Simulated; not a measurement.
## Bi₂Au, a known structure type with other elements, at an estimated volume

```
Au Bi
1.0
     7.09919    0.11970    0.05034
     0.11970    7.04652   -0.04351
     0.05034   -0.04351    7.02703
Au Bi
4 8
Direct
  0.99125 0.01144 0.99099
  0.50850 0.01110 0.50349
  0.50833 0.48734 0.01254
  0.99600 0.50653 0.49974
  0.38594 0.37484 0.36456
  0.09894 0.62119 0.87750
  0.87153 0.12250 0.61895
  0.62183 0.88743 0.11765
  0.61804 0.63243 0.62281
  0.88363 0.36230 0.13376
  0.13658 0.87891 0.36870
  0.36803 0.13358 0.88114
```

The numbers come from plane-wave PAW DFT: r2SCAN, no spin polarisation, 500 eV, 3×3×3 (shifted by 0.5, 0.5, 0 steps) k points, gaussian occupations (width 0.0694 eV). Nothing was relaxed.

Task: Is it stable against the elements?

Result: 0.03 eV an atom against the elements' usual phases (free molecules for gases, crystals otherwise, with no correction for O₂ or N₂), too near zero to call. Relaxing would lower it.

Task: Is the cell too large or too small?

Result: The pressure is -1.4 GPa (compression positive), so with the atoms held at these fractions the cell would first shrink; the forces are large, so a full relaxation may end otherwise. The principal stresses -2.1, -1.2, -0.8 GPa differ, so its shape would change too.

Task: Is there a gap?

Result: It is a metal, with about 6.5 states/eV a cell as the mean within 0.25 eV of the Fermi level, mostly Bi p (80 %).

Task: Which atom feels the largest force, and which way?

Result: The largest is on Au3: 1.04 eV/Å, components (-0.01, 0.72, -0.75). It makes 148° with the line to a nearest neighbour, Bi5 at 2.75 Å, pointing away from it.

Task: Describe some of the short contacts.

Result: Au–Bi at 2.74 Å: least valence density 0.43 e/Å³ and ELF 0.38 there. Bi–Bi at 2.99 Å: least valence density 0.34 e/Å³ and ELF 0.58 there. These are pseudo-fields; inside the PAW spheres they differ from the all-electron ones.

Origin: a known structure type with other elements, at an estimated volume, so it need not be a known compound.

The run behind this (12 atoms in its input) took 3.1 min on one thread of Arm Neoverse V2. Launch command: `dft run input.yaml --threads 1 --pin off --max-ram 2560MiB --backend cpu --events-out ev --progress --plain --runs-dir out`. The host was shared with other jobs. The program was a development build.
